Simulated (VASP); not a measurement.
# CNH₃: convergence, molecular dynamics at constant energy

CNH₃, molecule in box, 5 atoms in the cell. PBE, molecular dynamics; PAW potentials C, N, H (PBE set). VASP 6.6.1.

Wanted: spread of the conserved energy within 0.5 meV/atom.

Ensemble: NVE; Starting temperature (K): 600; Hydrogen mass (amu): natural.

POSCAR:
```
H3CN
1.0
   11.0000000000      0.0000000000      0.0000000000
    0.0000000000     12.0000000000      0.0000000000
    0.0000000000      0.0000000000     10.0000000000
C N H
1 1 3
Direct
    0.5190272700      0.4640041700      0.5013600000
    0.5790636400      0.5507375000      0.4749700000
    0.4233000000      0.4628291700      0.5318300000
    0.5640000000      0.3831375000      0.4939400000
    0.5266545500      0.6203625000      0.4857000000
```

## Time step (fs)

| Time step (fs) | Spread of the conserved energy (meV/atom) |
|---|---|
| 3 | 12.16 |
| 2 | 3.16 |
| 1.5 | 1.27 |
| 1 | 0.51 |
| 0.75 | 0.27 |
| 0.5 | 0.12 |
| 0.25 (reference) | 0.03 |

Chosen: 0.75, the loosest value from which every tighter one stays within the tolerance.

## All choices together

| Input | Spread of the conserved energy (meV/atom) | Time (s) |
|---|---|---|
| chosen settings | 0.27 | 107 |
| reference settings throughout | 0.03 | 256 |

The tolerance is met.

## The input

INCAR:
```
SYSTEM = H3CN
GGA = PE ; PREC = Normal
ENCUT = 400 ; EDIFF = 1E-6
NELMIN = 4 ; NELM = 60
ALGO = Normal ; LREAL = Auto
LASPH = .True. ; ISMEAR = 0
SIGMA = 0.05 ; ISYM = 0
LWAVE = .False. ; LCHARG = .False.
IBRION = 0 ; NSW = 53
POTIM = 0.75 ; TEBEG = 600
MDALGO = 1 ; ANDERSEN_PROB = 0.0
ISIF = 0 ; RANDOM_SEED = 907885 0 0
NCORE = 4
```

KPOINTS:
```
k-points
0
Gamma
  1 1 1
```

Commands:
```
cat potpaw_PBE.64/C/POTCAR potpaw_PBE.64/N/POTCAR potpaw_PBE.64/H/POTCAR > POTCAR
mpirun -np 4 vasp_gam > vasp.out
```

Limits: 40 fs of 5 atoms are too short for converged averages; so short a run can't show a slow drift of the energy.

The chosen input took VASP 6.6.1 107 s on 4 cores (Intel Xeon Platinum 8488C (Sapphire Rapids)), a shared host.
